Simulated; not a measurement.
This is a single-point calculation with a plane-wave code on an ordered 4-atom cell of Mg₂TeS on the zincblende lattice (P-4m2); the level of theory is r2SCAN. The cell was relaxed with r2SCAN and then strained (isotropic -3.35 % on every length), with the atoms relaxed again with r2SCAN; k points keep the names of the unstrained zone.

Input (YAML):
```yaml
crystal:
  lattice:
    - [4.1556365413, 0.0, 0.0]
    - [0.0, 4.1556365413, 0.0]
    - [0.0, 0.0, 5.8066536142]
  atoms:
    - { symbol: S, position: [0.0, 0.0, 0.0] }
    - { symbol: Mg, position: [0.0, 0.5, 0.7875290273] }
    - { symbol: Te, position: [0.5, 0.5, 0.5] }
    - { symbol: Mg, position: [0.5, 0.0, 0.2124709727] }
kpoints:
  mp_grid: { grid: [6, 6, 4] }
  band_path:
    path:
      - [0.0, 0.0, 0.0]
      - [0.0, 0.5, 0.0]
      - [0.5, 0.5, 0.0]
      - [0.0, 0.0, 0.5]
      - [0.0, 0.5, 0.5]
      - [0.5, 0.5, 0.5]
    npoints: 1
hamiltonian:
  xc: r2scan
scf:
  occupations: { method: fixed }
  n_extra_bands: 5
output:
  forces: true
  stress: true
  eigenvalues: true
```

Command: `dft run input.yaml --threads 4 --pin off --max-ram 3686MiB --backend cpu --events-out ev --progress --plain --runs-dir out`.

Output, abridged:
```
scf.n_extra_bands = 5 over 21 filled bands (N_el = 42.0): the run solves 26 bands
Functional definition: r2SCAN
Crystal: 4 atoms, lattice volume = 100.277 Å³
Basis set: ecut = 500 eV, 2509 PW (Γ)
Symmetry: 8 space group operations
Space group: P-4m2 (ITA 115)
k-points: 30 of 144 (time reversal used)
SCF 1 converged in 6 iterations: F = -11758.468802 eV  dr2 = 6.75e-8
NSCF: frozen V_eff on 6 k-points
SCF converged after 6 iterations
Free energy (F): -11758.468802 eV
Fermi energy:    5.324049 eV
--- Per-component energies (eV) ---
  E_band       = -1033.515811
  E_kinetic    = 443.444457
  E_local      = -5019.691459
  E_nonlocal   = -89.812327
  E_hartree    = 2194.522953
  E_xc         = -264.503053
  E_vxc        = -289.144392
  E_paw        = -5888.925316
  E_vpaw       = -483.765102
  E_vtau       = 16.405047
  E_ewald      = -3133.626689
  E_core_change = 0.122672
--- Stress (GPa, compression-positive) ---
        5.992456       0.000000       0.000000
        0.000000       5.992456       0.000000
        0.000000       0.000000       5.635880
  P = ⅓ Tr σ = 5.8736 GPa (58.736 kbar)
--- Band table (eV; the first three rows and the last of 30) ---
  k-point 0: bands = […, 1.4046, 2.8106, 2.8106, 4.6369, 5.2078, 5.2078, 7.5115, 9.5071, 9.7219, 12.1078, …]
  k-point 1: bands = […, 1.7495, 2.8721, 2.8721, 3.8587, 5.0594, 5.0594, 8.3319, 9.9723, 10.1605, 11.5535, …]
  k-point 2: bands = […, 2.6258, 2.6883, 2.9406, 2.9406, 4.9088, 4.9088, 9.4046, 10.4797, 10.5436, 10.8899, …]
  k-point 29: bands = […, 1.5854, 1.5854, 2.7578, 2.7578, 2.8126, 3.1887, 10.1794, 10.2372, 11.9503, 11.9503, …]
```

The rows of the band table are 0: (0, 0, 0) = Γ, 1: (0, 0, 1/4), 2: (0, 0, -1/2) = Z, 29: (-1/2, -1/2, -1/2) = A.

Levels at the listed points, from bands.tsv (eV from the Fermi energy, bands near the gap, counted from 0):
```tsv
# k_distance	band_16	band_17	band_18	band_19	band_20	band_21	band_22	band_23	band_24
# fermi_ev = 5.324049
# [0, 0, 0] at k_distance = 0.000000
# [0, 0.5, 0] at k_distance = 0.755983
# [0.5, 0.5, 0] at k_distance = 1.511967
# [0, 0, 0.5] at k_distance = 2.710190
# [0, 0.5, 0.5] at k_distance = 3.466174
# [0.5, 0.5, 0.5] at k_distance = 4.222157
# levels_relative_to = fermi_ev
0.000	-2.513	-2.513	-0.687	-0.116	-0.116	2.187	4.183	4.398	6.784
0.756	-3.102	-2.562	-2.184	-2.100	-0.064	4.913	4.988	6.356	6.476
1.512	-4.121	-2.298	-1.827	-1.827	-1.547	2.482	3.332	4.475	4.475
2.710	-2.636	-2.383	-2.383	-0.415	-0.415	4.081	5.156	5.220	5.566
3.466	-4.013	-2.171	-1.150	-1.005	0.000	3.698	5.046	6.002	6.545
4.222	-3.739	-2.566	-2.566	-2.511	-2.135	4.855	4.913	6.626	6.626
```
In order the rows are Γ, X, M, Z, R, A.

The r2SCAN gap is indirect, 2.19 eV (R to Γ), below the direct gap of 2.30 eV at Γ. The gap is the least over the mesh and the extra points. At this geometry r2SCAN finds +5.87 GPa, compression counted positive: its own equilibrium volume is larger.

No spin polarisation and no zero-point or thermal motion; the cell was built from a prototype and may be hypothetical.

Spin-orbit coupling is left out, which matters wherever the heavy atoms make up the band edges.

Time and hardware: the r2SCAN single point behind this (4 atoms in its input) needed 6.5 s of wall time on 4 threads (processor not recorded). The program was a development build.
